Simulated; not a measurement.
# SrAl2O5: competing structures

All numbers below come from DFT PBE, scalar-relativistic, plane waves, PAW. Settings: cutoff 420 eV, Γ-centred meshes spaced at most about 0.3 Å⁻¹, and about 0.25 Å⁻¹ or finer for metals (2π included), Gaussian smearing. No spin polarisation.

Formation energies are uncorrected and refer to the elements' standard structures at the same level (O₂ as a molecule).

All energies are static (0 K, no zero-point motion). Only the structures computed here compete, so a lower one can exist. Kohn–Sham gaps at this level usually fall short of measured ones. A magnetic state wasn't ruled out in cells without spin, among them Imm2.

Invented guesses were relaxed alike, and ends that match in structure were merged. ΔE counts from the first row. Coordination counts O atoms around Al and Sr (those within 1.25 times the shortest such distance or 1.15 times the sum of covalent radii, 1.27 where that leaves under three; a plus sign parts nearer from farther groups). The ends were matched against large subsets of the Crystallography Open Database and the Materials Project, so a missing match doesn't prove that a structure is unreported.

```json
{"#": "1", "reached from": "a cell proposed by chemical analogy", "type and space group": "Pmmn (No. 59)", "atoms": "16", "Å³/atom": "13.8", "coordination": "Sr 6+2, Al 5", "ΔE (meV/atom)": "0", "gap on mesh (eV)": "3.57", "in databases": "no match"}
{"#": "2", "reached from": "a cell proposed by chemical analogy", "type and space group": "Cmcm (No. 63)", "atoms": "16", "Å³/atom": "13.6", "coordination": "Sr 6, Al 5", "ΔE (meV/atom)": "117", "gap on mesh (eV)": "2.76", "in databases": "no match"}
{"#": "3", "reached from": "V2OF5 type (P1), changed on relaxing", "type and space group": "Imm2 (No. 44)", "atoms": "8", "Å³/atom": "12.8", "coordination": "Sr 6, Al 5", "ΔE (meV/atom)": "215", "gap on mesh (eV)": "0.00", "in databases": "no match"}
```

The lowest: Space group Pmmn (No. 59), orthorhombic, a = 3.513 Å, b = 10.658 Å, c = 5.903 Å. Sr has 6 O at 2.40–2.54 Å, 2 O at 2.83 Å and 4 Al at 3.46 Å; Al has 5 O at 1.80–1.91 Å, 2 Al at 2.83 Å, 1 O at 2.87 Å, 1 Al at 3.11 Å and 2 Sr at 3.46 Å; O on a site of symmetry m has 1 O at 1.51 Å, 1 Al at 1.88 Å and 2 Sr at 2.54 Å; O on a site of symmetry mm2 is surrounded by 2 Al at 1.80 Å and 2 Sr at 2.40 Å; O on a second site of symmetry m is surrounded by 3 Al at 1.88–1.91 Å, 2 O at 2.52 Å, 3 O at 2.71–2.72 Å and 1 Sr at 2.83 Å. Its energy over the elements is −2.538 eV/atom. Whether it is stable depends on the other phases of the system, which aren't compared here. An observed structure of this formula, if there is one, may be missing.

```cif
data_structure
_symmetry_space_group_name_H-M 'P 1'
_symmetry_Int_Tables_number 1
_cell_length_a 3.5133
_cell_length_b 10.6575
_cell_length_c 5.9027
_cell_angle_alpha 90.000
_cell_angle_beta 90.000
_cell_angle_gamma 90.000
_cell_volume 221.02
loop_
_atom_site_label
_atom_site_type_symbol
_atom_site_fract_x
_atom_site_fract_y
_atom_site_fract_z
_atom_site_occupancy
Sr1 Sr 0.00000 0.50000 0.94193 1
Sr2 Sr 0.50000 0.00000 0.05807 1
Al1 Al 0.50000 0.64601 0.51156 1
Al2 Al 0.50000 0.35399 0.51156 1
Al3 Al 0.00000 0.14601 0.48844 1
Al4 Al 0.00000 0.85399 0.48844 1
O1 O 0.50000 0.57105 0.22396 1
O2 O 0.50000 0.42895 0.22396 1
O3 O 0.50000 0.50000 0.66469 1
O4 O 0.00000 0.69124 0.60987 1
O5 O 0.00000 0.30876 0.60987 1
O6 O 0.00000 0.07105 0.77604 1
O7 O 0.00000 0.92895 0.77604 1
O8 O 0.00000 0.00000 0.33531 1
O9 O 0.50000 0.19124 0.39013 1
O10 O 0.50000 0.80876 0.39013 1
```

The second: Space group Cmcm (No. 63), orthorhombic, a = 3.828 Å, b = 10.771 Å, c = 10.526 Å. Sr is surrounded by 6 O at 2.44–2.52 Å and 4 Al at 3.28 Å; around Al lie 3 O at 1.84 Å, 2 O at 1.95 Å, 1 O at 2.72 Å, 2 Al at 2.89 Å and 2 Sr at 3.28 Å; O on a site of symmetry m has 1 O at 1.48 Å, 1 Al at 1.84 Å and 1 Sr at 2.47 Å; O on a second site of symmetry m has 1 Al at 1.84 Å, 2 Al at 1.95 Å, 2 O at 2.45 Å and 1 Sr at 2.52 Å; 1 more site not described. Counting O atoms around Al and Sr, the first has Sr 6+2, Al 5 and the second has Sr 6, Al 5. The first and the second both hold O–O pairs. Cells relaxed within their symmetry can be saddle points.

```
Sr Al O
1.0
     1.91381   -5.38554    0.00000
     1.91381    5.38554    0.00000
     0.00000    0.00000   10.52609
Sr Al O
2 4 10
Direct
  0.12785 0.87215 0.25000
  0.87215 0.12785 0.75000
  0.81189 0.18811 0.08136
  0.81189 0.18811 0.41864
  0.18811 0.81189 0.91864
  0.18811 0.81189 0.58136
  0.98232 0.01768 0.06814
  0.27847 0.72153 0.06653
  0.98232 0.01768 0.43186
  0.27847 0.72153 0.43347
  0.76834 0.23166 0.25000
  0.01768 0.98232 0.93186
  0.72153 0.27847 0.93347
  0.01768 0.98232 0.56814
  0.72153 0.27847 0.56653
  0.23166 0.76834 0.75000
```

Some types were kept out of the candidates beforehand, so the set may lack a known form.
